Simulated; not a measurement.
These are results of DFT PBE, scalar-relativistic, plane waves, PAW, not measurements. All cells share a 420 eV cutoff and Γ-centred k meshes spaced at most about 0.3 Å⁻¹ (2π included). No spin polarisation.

These are static total energies at zero pressure.

Two forms of Hf2SnO6 were relaxed alike.

A.

```cif
data_structure
_symmetry_space_group_name_H-M 'I4/mmm'
_symmetry_Int_Tables_number 139
_cell_length_a 3.6172
_cell_length_b 3.6172
_cell_length_c 15.3419
_cell_angle_alpha 90.000
_cell_angle_beta 90.000
_cell_angle_gamma 90.000
_cell_volume 200.73
loop_
_atom_site_label
_atom_site_type_symbol
_atom_site_symmetry_multiplicity
_atom_site_Wyckoff_symbol
_atom_site_fract_x
_atom_site_fract_y
_atom_site_fract_z
_atom_site_occupancy
Hf1 Hf 4 e 0.50000 0.50000 0.33272 1
Sn1 Sn 2 b 0.50000 0.50000 0.00000 1
O1 O 4 d 0.00000 0.50000 0.25000 1
O2 O 8 g 0.50000 0.00000 0.08409 1
```

B.

```cif
data_structure
_symmetry_space_group_name_H-M 'P-3m1'
_symmetry_Int_Tables_number 164
_cell_length_a 3.5789
_cell_length_b 3.5789
_cell_length_c 9.0488
_cell_angle_alpha 90.000
_cell_angle_beta 90.000
_cell_angle_gamma 120.000
_cell_volume 100.38
loop_
_atom_site_label
_atom_site_type_symbol
_atom_site_symmetry_multiplicity
_atom_site_Wyckoff_symbol
_atom_site_fract_x
_atom_site_fract_y
_atom_site_fract_z
_atom_site_occupancy
Hf1 Hf 2 d 0.33333 0.66667 0.33592 1
Sn1 Sn 1 a 0.00000 0.00000 0.00000 1
O1 O 2 d 0.33333 0.66667 0.58078 1
O2 O 2 d 0.66667 0.33333 0.91432 1
O3 O 2 c 0.00000 0.00000 0.25228 1
```

Problem. Which placement of the atoms is lower in energy, and by how much?

Solution. B is lower, by 11 meV/atom. The two share one framework of sites and differ in which element sits where. A has Hf and Sn ordered on fluorite sites, space group I4/mmm (No. 139), 11.2 Å³/atom and a gap of 1.40 eV on its mesh; B has Hf and Sn ordered on fluorite sites, space group P-3m1 (No. 164), 11.2 Å³/atom and a gap of 2.36 eV. Counting O atoms around Hf and Sn (those within 1.25 times the shortest such distance or 1.15 times the sum of covalent radii), A and B both have Hf 8, Sn 8. In A, Hf is surrounded by 8 O at 2.21 Å; Sn has 8 O at 2.22 Å; O on a site of symmetry -4m2 is surrounded by 4 Hf at 2.21 Å and 6 O at 2.55–2.56 Å; 1 more site not described. In B, Hf is surrounded by 8 O at 2.20–2.26 Å; around Sn lie 8 O at 2.21–2.28 Å; O on its first site has 4 Hf at 2.20–2.22 Å and 6 O at 2.53–2.56 Å; 2 more sites not described. Both come from invented guesses.

Spin–orbit coupling, which can matter for Hf, is left out. Kohn–Sham gaps at this level usually fall short of measured ones. Cells relaxed within their symmetry can be saddle points.
